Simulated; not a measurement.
A run on a 12-atom cell of ZrSnO4 built on tetragonal HfO2 (relaxed group P2_1/m) (no longer in that coordination) left the output below. Cell and atoms come from a relaxation with r2SCAN.

The cell given to it:
```cif
data_structure
_symmetry_space_group_name_H-M 'P 1'
_symmetry_Int_Tables_number 1
_cell_length_a 5.4480
_cell_length_b 3.4802
_cell_length_c 7.5384
_cell_angle_alpha 90.000
_cell_angle_beta 101.445
_cell_angle_gamma 90.000
_cell_volume 140.09
loop_
_atom_site_label
_atom_site_type_symbol
_atom_site_fract_x
_atom_site_fract_y
_atom_site_fract_z
_atom_site_occupancy
Zr1 Zr 0.26284 0.25000 0.08954 1
Zr2 Zr 0.73716 0.75000 0.91046 1
O1 O 0.43399 0.25000 0.86501 1
O2 O 0.56601 0.75000 0.13499 1
O3 O 0.07765 0.75000 0.11703 1
O4 O 0.92235 0.25000 0.88297 1
Sn1 Sn 0.26765 0.25000 0.59077 1
Sn2 Sn 0.73235 0.75000 0.40923 1
O5 O 0.42892 0.25000 0.36958 1
O6 O 0.57108 0.75000 0.63042 1
O7 O 0.08327 0.75000 0.61970 1
O8 O 0.91673 0.25000 0.38030 1
```

Output, abridged:
```
Crystal: 12 atoms, lattice volume = 140.085 Å³
Basis set: ecut = 500 eV, 3569 PW (Γ)
Bands: 62, of which v1, the nominal top of the filled ones, is band 50 counted from 1 (49 counted from 0)
Symmetry: 4 space group operations
k-points: 52 of 96 (irreducible under 1 space group operation, time reversal used)
preconditioner: auto → Resta (q_TF=auto, 2.579 Å⁻¹)  ε∞=3.7  [insulator: Δε(μ)=3.451 eV  ℏωp=30.7 eV]
SCF converged after 11 iterations
Free energy (F): -25027.712181 eV
Fermi energy:    9.696851 eV
--- Per-component energies (eV) ---
  E_band       = -341.328269
  E_kinetic    = 2463.901403
  E_local      = -5226.242385
  E_nonlocal   = 470.445377
  E_hartree    = 2277.731694
  E_xc         = -1647.202074
  E_vxc        = -1475.770393
  E_paw        = -15563.395840
  E_vpaw       = -1220.294912
  E_vtau       = 91.161012
  E_ewald      = -7803.844161
  E_core_change = 0.885629
--- Band table (eV; the first three rows and the last of 52) ---
  k-point 0: bands = […, 8.8488, 9.0407, 9.2296, 9.3744, 9.6134, 9.6549, 13.0808, 14.2454, 14.8060, 15.4744, …]
  k-point 1: bands = […, 8.9207, 8.9941, 9.2290, 9.3136, 9.4533, 9.6543, 13.2715, 14.4169, 14.8783, 15.4050, …]
  k-point 2: bands = […, 8.9232, 8.9741, 8.9804, 9.2577, 9.4225, 9.6313, 13.4708, 14.7458, 14.9564, 15.1191, …]
  k-point 51: bands = […, 8.9343, 8.9343, 9.0283, 9.0283, 9.5233, 9.5233, 15.0815, 15.0815, 15.4542, 15.4542, …]
--- Dielectric response (ions clamped): 3 representative field directions + reference, inside a basis on a mesh of 96 k-points ---
  ε∞ (high-frequency dielectric tensor):
        4.501629     0.000000     0.119177
        0.000000     4.852112     0.000000
        0.119177     0.000000     4.532886
  Born effective charges Z* (e; rows j = field, columns β = displacement):
    site 0:
         4.77874    0.00000    0.23463
         0.00000    5.62339    0.00000
         0.15679    0.00000    4.78821
    site 1:
         4.77874    0.00000    0.23463
         0.00000    5.62339    0.00000
         0.15679    0.00000    4.78821
    site 2:
        -2.26880    0.00000    0.38233
         0.00000   -2.11027    0.00000
         0.30651    0.00000   -2.92499
    site 3:
        -2.26880    0.00000    0.38233
         0.00000   -2.11027    0.00000
         0.30651    0.00000   -2.92499
    site 4:
        -2.53197    0.00000   -0.39874
         0.00000   -3.61308    0.00000
        -0.32636    0.00000   -1.41941
    site 5:
        -2.53197    0.00000   -0.39874
         0.00000   -3.61308    0.00000
        -0.32636    0.00000   -1.41941
    site 6:
         4.41142    0.00000    0.26420
         0.00000    4.49266    0.00000
         0.30433    0.00000    4.30973
    site 7:
         4.41142    0.00000    0.26420
         0.00000    4.49266    0.00000
         0.30433    0.00000    4.30973
    site 8:
        -2.13847    0.00000   -0.17327
         0.00000   -1.94030    0.00000
        -0.21818    0.00000   -3.18027
    site 9:
        -2.13847    0.00000   -0.17327
         0.00000   -1.94030    0.00000
        -0.21818    0.00000   -3.18027
    site 10:
        -2.25092    0.00000   -0.30915
         0.00000   -2.45240    0.00000
        -0.22308    0.00000   -1.57327
    site 11:
        -2.25092    0.00000   -0.30915
         0.00000   -2.45240    0.00000
        -0.22308    0.00000   -1.57327
  ε∞ is read to err by 2.4e-2, Z* by 3.2e-2 e
```

Q: What input produced it? Give the YAML.

A:
```yaml
crystal:
  # lattice and atoms as above
kpoints:
  mp_grid: { grid: [4, 6, 4] }
hamiltonian:
  xc: r2scan
scf:
  occupations: { method: fixed }
dielectric: {}
```
The term E_vtau belongs to a meta-GGA, which reads the kinetic-energy density. There is no exchange loop, so no exact exchange. A response with clamped ions alone is the dielectric block. The lines shown narrow the functional down without fixing it; this is the one that was run. Not every key shows in the log; this is the file that was used, less any keys that only write grids.

Q: It ran on 1 × NVIDIA H100 80GB HBM3 with 2 threads of AMD EPYC 7R13 Processor (Zen 3), on a shared host, load about 1.3 per core. About how long did it take, and how much host memory at the peak?

A: About 97 s, with a peak of 4 GiB.

No spin polarisation. The prototype was imposed, so other structures may be more stable.

Spin-orbit coupling is left out.

For a response run the program warns that the ground state's bands aren't all converged, so ε∞ carries an extra error.
